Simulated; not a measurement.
# IrS$_{2}$: reading a single point

```
Ir S
1.0
     3.40508    0.00000    0.00000
     0.00000    4.56328    0.00000
     0.00000    0.00000    5.44336
Ir S
2 4
Direct
  0.00000 0.00000 0.00000
  0.50000 0.50000 0.50000
  0.00000 0.21000 0.37000
  0.50000 0.29000 0.87000
  0.00000 0.79000 0.63000
  0.50000 0.71000 0.13000
```

Method: PBE, non-collinear spin; PAW, plane waves to 420 eV, 7×5×4 Γ-centred mesh, fermi-dirac occupations (width 0.1 eV), atoms fixed.

The state carries no moments; the state need not be the lowest.

Electronic structure: It is a metal, with about 4 states/eV a cell as the mean within 0.25 eV of the Fermi level, mostly S p (54 %) and Ir d (30 %).
Formation energy: -0.02 eV an atom against the elements' usual phases (free molecules for gases, crystals otherwise, with no correction for O₂ or N₂), too near zero to call. Relaxing would lower it.
Stress: The pressure is 38.9 GPa (compression positive), so with the atoms held at these fractions the cell would first expand. The principal stresses 35.1, 40.1, 41.5 GPa differ, so its shape would change too.
Forces: The largest is on S3 (and as large on other atoms): 0.52 eV/Å, components (0.00, 0.48, 0.22). It makes 140° with the line to a nearest neighbour, Ir1 at 2.23 Å, pointing away from it.
Charges: Bader charges in e: Ir +0.54, S -0.27. In the mean Ir gives up most and S takes most.

Origin: a known structure type with other elements, at an estimated volume, so it need not be a known compound. Caveats: atoms or cell far from equilibrium.

The run behind this (6 atoms in its input) took 93 s on 2 threads (processor not recorded). The program was a development build.
